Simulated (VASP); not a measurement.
## GeSe: band structure with PBEsol

Crystal: GeSe.

```xyz
2
Lattice="0.0000 2.7814 2.7814 2.7814 0.0000 2.7814 2.7814 2.7814 0.0000" Properties=species:S:1:pos:R:3 pbc="T T T"
Ge    2.7814    5.5628    2.7814
Se    2.7814    2.7814    2.7814
```

The cell was built by a generator and needn't be a form met in nature.

```yaml
Program: VASP 6.6.1
Task: band structure
Functional: PBEsol
Potentials_or_basis: VASP PAW PBE potentials, release 64 (Ge_d, Se)
Cutoff: 520 eV
k_mesh: 6 × 6 × 6
Occupations: gaussian, width 0.03 eV
Spin: spin-orbit coupling, no magnetisation
Further_INCAR_settings: ALGO = Fast; EDIFF = 1e-06; NBANDS = 34
```

```
Pressure                                              : -0.2 GPa
Valence electrons inside the program's atomic spheres : Ge 12.11; Se 3.80
```

It took 2.2 min on 1 thread of Intel(R) Xeon(R) 6975P-C (Granite Rapids), on a shared host, peak memory 0.31 GiB.

Caveat: the PAW data sets were made with another functional, which shifts forces and pressure a little.
